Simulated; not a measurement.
Which starts lead to the lowest TaIn4 cell?

Theory: DFT PBE, scalar-relativistic, plane waves, PAW. The screen uses 420 eV, coarse Γ-centred meshes (up to 0.6 Å⁻¹ on the start cell), Gaussian smearing of 0.2 eV, tolerances of 0.08 eV/Å and 0.8 GPa and 16 steps at most, with the symmetry of each start kept. No spin polarisation. Energies are free energies per atom, good to about 0.1 eV/atom between metallic cells, end volumes are rough, and groups of ends are read at 0.1 Å.

The candidates are structure types from databases with the species swapped, cells proposed by chemical analogy and random cells on Wyckoff sites, with guessed sizes.

| # | made from | sites | V start (Å³/atom) |
| --- | --- | --- | --- |
| 1 | random sites (P4/mmm) | Ta 1a; In 2g, 1d, 1b | 26.2 |
| 2 | proposed by analogy (I4/mmm) | Ta 2a; In 4e, 4d | 22.6 |
| 3 | OsCl4 cell (Cmmm) | Ta 2a; In 4j, 4g | 21.5 |
| 4 | random sites (P4/mmm) | Ta 1b; In 4l | 23.4 |
| 5 | random sites (P6_3/mcm) | Ta 2a; In 6g, 2b | 28.6 |
| 6 | proposed by analogy (I4/m) | Ta 2a; In 8h | 22.6 |
| 7 | random sites (P6/mmm) | Ta 1a; In 3g, 1b | 29.0 |
| 8 | random sites (Pm-3m) | Ta 1a; In 3c, 1b | 26.4 |
| 9 | random sites (Fm-3m) | Ta 8c; In 32f | 23.2 |
| 10 | proposed by analogy (Im-3m) | Ta 2a; In 8c | 22.6 |
| 11 | random sites (P6/mmm) | Ta 1b; In 4h | 23.9 |
| 12 | Ba4Rh cell (Fd-3m) | Ta 8b; In 32e | 31.7 |
| 13 | random sites (Fm-3m) | Ta 8c; In 24e, 4a, 4b | 27.6 |
| 14 | random sites (P6/mmm) | Ta 1b; In 2c, 2e | 28.0 |
| 15 | proposed by analogy (P4/nmm) | Ta 2c; In 2c, 2c, 2c, 2c | 22.8 |
| 16 | random sites (P6/mmm) | Ta 1b; In 2d, 2e | 29.3 |
| 17 | random sites (F-43m) | Ta 4c; In 16e | 25.8 |
| 18 | random sites (Cmmm) | Ta 2c; In 8m | 23.5 |
| 19 | NbTe4 cell (P4/mcc) | Ta 2a; In 8m | 23.4 |
| 20 | proposed by analogy (P4/nbm) | Ta 2a; In 8m | 22.6 |
| 21 | random sites (P6/mmm) | Ta 1b; In 3f, 1a | 24.5 |
| 22 | random sites (Pm-3m) | Ta 1b; In 3c, 1a | 27.8 |

Q: Rank the ends, and say which starts fall together.

A: The lowest end has space group P4/nmm (No. 129) and 25.3 Å³/atom; only candidate 15 reaches it. The lowest start before relaxing, candidate 15, is that one. 1 other end lies within 0.1 eV/atom of it, so the top isn't resolved yet.

```
 #  E start (eV/atom)  E end (eV/atom)  end group  V end (Å³/atom)  finished  same end as
15               0.06             0.00     P4/nmm             25.3       yes            -
10               0.38             0.06      Im-3m             28.3       yes            -
19               0.89             0.15     P4/mcc             25.0       yes            -
 4               4.65             0.15     P4/mmm             37.3       yes            -
 6               0.25             0.18       I4/m             22.6       yes            -
 5               0.86             0.25     P6/mmm             32.9       yes            -
20               0.49             0.26     P4/mmm             26.4       yes            -
 3               2.62             0.27       Cmmm             26.7       yes            -
18               1.33             0.27     P4/mmm             26.4       yes           20
11               0.71             0.45     P6/mmm             25.9       yes            -
22               0.61             0.46      Pm-3m             32.8       yes            -
16               1.21             0.55     P6/mmm             38.1       yes            -
 2               1.13             0.56     I4/mmm             25.6       yes            -
17               0.82             0.72      F-43m             27.1       yes            -
12               1.50             0.72      Fd-3m             30.0       yes            -
 9               4.51             1.04      Fm-3m             46.3       yes            -
 1               4.27             1.20     P4/mmm             34.8       yes            -
21               2.85             1.26     P6/mmm             36.2       yes            -
 7               3.48             1.26     P6/mmm             36.5       yes           21
 8               1.43             1.30      Pm-3m             31.4       yes            -
13               1.45             1.35      Pm-3m             31.9       yes            8
14               2.60             1.37     P6/mmm             37.3       yes            -
```

Energies count from the lowest end; groups are read at 0.1 Å. Ends are matched loosely, so a merged end can be a slightly distorted copy, and ends listed apart can be strained forms of one structure.

Spin–orbit coupling, which can matter for Ta, is left out. The runs shown took about 14 CPU minutes on Arm Neoverse V2, a shared host. Some candidate types were left out of the draw beforehand, so a known form may be missing.
